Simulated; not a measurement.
Computed with DFT PBE, scalar-relativistic, plane waves, PAW. Settings: cutoff 420 eV, Γ-centred meshes spaced at most about 0.3 Å⁻¹, and about 0.25 Å⁻¹ or finer for metals (2π included), Gaussian smearing. No spin polarisation.

All energies are static (0 K, no zero-point motion).

Compare these two cells of Ca3Sn2N, each relaxed at this level.

A.

```
CELL_PARAMETERS angstrom
3.59326 0.00000 0.00000
-1.79663 3.11186 0.00000
0.00000 0.00000 13.45772
ATOMIC_POSITIONS crystal
Ca 0.33333 0.66667 0.09284
Ca 0.66667 0.33333 0.90716
Ca 0.00000 0.00000 0.50000
Sn 0.33333 0.66667 0.69366
Sn 0.66667 0.33333 0.30634
N 0.00000 0.00000 0.00000
```

B.

```
CELL_PARAMETERS angstrom
5.15868 0.00000 0.00000
-2.57934 4.46755 0.00000
0.00000 0.00000 6.33724
ATOMIC_POSITIONS crystal
Ca 0.00000 0.00000 0.50000
Ca 0.33333 0.66667 0.00000
Ca 0.33333 0.66667 0.50000
Sn 0.66667 0.33333 0.25428
Sn 0.66667 0.33333 0.74572
N 0.00000 0.00000 0.00000
```

Task: Which is lower in energy, and by how much?

Result: A is lower, by 0.94 eV/atom. A has space group P-3m1 (No. 164), 25.1 Å³/atom and no gap on its mesh; B has space group P-6m2 (No. 187), 24.3 Å³/atom and no gap. Counting Ca or Sn atoms around N (for each partner element, those within 1.25 times its shortest distance or 1.15 times the sum of covalent radii, where it is the nearest in units of that sum or under 1.3; the shortest distance is added where it exceeds 1.18 times the sum of covalent radii), A has N 6 and B has N 5 from 3.0 Å. The lower one is the more open, so pressure narrows the difference. In A, around Ca on a site of symmetry 3m lie 3 N at 2.42 Å, 3 Ca at 3.25 Å, 3 Sn at 3.54 Å and 6 Ca at 3.59 Å; around Sn lie 3 Ca at 3.33 Å, 3 Ca at 3.54 Å and 6 Sn at 3.59 Å; N is surrounded by 6 Ca at 2.42 Å; 1 more site not described. In B, around Ca on its first site lie 3 Ca at 2.98 Å, 2 N at 3.17 Å and 6 Sn at 3.36 Å; around Sn lie 2 Sn at 3.11–3.22 Å, 9 Ca at 3.36–3.39 Å and 3 N at 3.39 Å; N has 3 Ca at 2.98 Å, 2 Ca at 3.17 Å and 6 Sn at 3.39 Å; 2 more sites not described. Both come from invented guesses.

A magnetic state wasn't ruled out in cells without spin, among them P-3m1, P-6m2. Cells relaxed within their symmetry can be saddle points.
